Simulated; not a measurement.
Level of theory: DFT PBE, scalar-relativistic, plane waves, PAW. All cells share a 420 eV cutoff and Γ-centred k meshes spaced at most about 0.3 Å⁻¹ (2π included). No spin polarisation.

Each guess is relaxed in cell and atoms at zero pressure, on a coarse mesh first where it starts far from rest and then on a converged one. The steps can't lower the symmetry of the start, but it can rise. Energies are static (0 K, no zero-point motion).

This guess for PbS isn't its lowest structure:

```cif
data_structure
_symmetry_space_group_name_H-M 'P 1'
_symmetry_Int_Tables_number 1
_cell_length_a 4.4452
_cell_length_b 4.4452
_cell_length_c 5.1371
_cell_angle_alpha 90.000
_cell_angle_beta 90.000
_cell_angle_gamma 120.000
_cell_volume 87.91
loop_
_atom_site_label
_atom_site_type_symbol
_atom_site_fract_x
_atom_site_fract_y
_atom_site_fract_z
_atom_site_occupancy
Pb1 Pb 0.33333 0.66667 0.25000 1
Pb2 Pb 0.66667 0.33333 0.75000 1
S1 S 0.66667 0.33333 0.25000 1
S2 S 0.33333 0.66667 0.75000 1
```

Question: Where does the relaxation end?

Answer: P6_3/mmc at 22.0 Å³/atom → P6_3/mmc at 33.0 Å³/atom. Conventional cell: a = 5.031 Å, c = 6.021 Å. Pb has 5 S at 2.90–3.01 Å; around S lie 5 Pb at 2.90–3.01 Å.

```xyz
4
Lattice="5.0308 0.0000 0.0000 -2.5154 4.3568 0.0000 0.0000 0.0000 6.0212" Properties=species:S:1:pos:R:3 pbc="T T T"
Pb    0.0000    2.9045    1.5053
Pb    2.5154    1.4523    4.5159
S     2.5154    1.4523    1.5053
S     0.0000    2.9045    4.5159
```

Question: Compare it with the lowest PbS structure at this level.

Answer: It lies 75 meV/atom above the lowest of the 10 forms computed, a structure that the Crystallography Open Database (COD) lists, of the rock salt type. Space group Fm-3m (No. 225), cubic, a = 6.010 Å. Pb has 6 S at 3.00 Å; around S lie 6 Pb at 3.00 Å. That form has 27.1 Å³/atom and a gap of 0.49 eV on its mesh; the guess's end has 1.45 eV. Counting S atoms around Pb (those within 1.25 times the shortest such distance or 1.15 times the sum of covalent radii; the shortest distance is added where it is long for a bond), the guess's end has Pb 5 and the lowest form has Pb 6 from 3.0 Å. Shaken at random and relaxed again, the guess's end falls into a cell with the rock salt type, space group Fm-3m (No. 225), 75 meV/atom lower and the lowest form computed, so it is a saddle point or a shallow minimum.

Spin–orbit coupling, which can matter for Pb, is left out. Kohn–Sham gaps at this level usually fall short of measured ones. The missing spin–orbit coupling can work the other way here. Some structure types and database cells were kept out of the candidates from the start, so a known form may be missing.
